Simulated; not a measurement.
This run works on a generated trial structure, not on a known crystal.

Input and command of a plane-wave DFT calculation:

```yaml
crystal:
  lattice:
    - [-1.72034927, 1.72034927, 7.2988238]
    - [1.72034927, -1.72034927, 7.2988238]
    - [1.72034927, 1.72034927, -7.2988238]
  atoms:
    - { symbol: Sc, position: [0.0, 0.0, 0.0] }
    - { symbol: Ga, position: [0.66666667, 0.66666667, 0.0] }
    - { symbol: Ga, position: [0.33333333, 0.33333333, 0.0] }
    - { symbol: "N", position: [0.83333333, 0.83333333, 0.0] }
    - { symbol: "N", position: [0.5, 0.5, 0.0] }
    - { symbol: "N", position: [0.16666667, 0.16666667, 0.0] }
basis:
  ecutwfc: 420
kpoints:
  mp_grid: { grid: [8, 8, 8] }
hamiltonian:
  xc: pbe
scf:
  occupations: { method: gaussian, width: 0.1 }
  lower_state_search: "off"
output:
  forces: true
  stress: true
  eigenvalues: true
relax:
  adjacent_minimum: "off"
  f_tol: 0.04
  max_steps: 70
  cell: { stress_tol: 0.4 }
```

```bash
dft run input.yaml --threads 1 --pin off --max-ram 2560MiB --backend cpu --events-out ev --progress --plain --runs-dir out
```

Processor: Arm Neoverse V2, 1 thread, on a host shared with other jobs.

**Question.** How long does it run, and how much memory does it take?

**Answer.** About 81 s, peak memory 0.43 GiB. It solves 32 bands at 59 k points (after reduction by symmetry) with about 1241 plane waves (on the last cell), in 58 SCF iterations over 10 ionic steps.
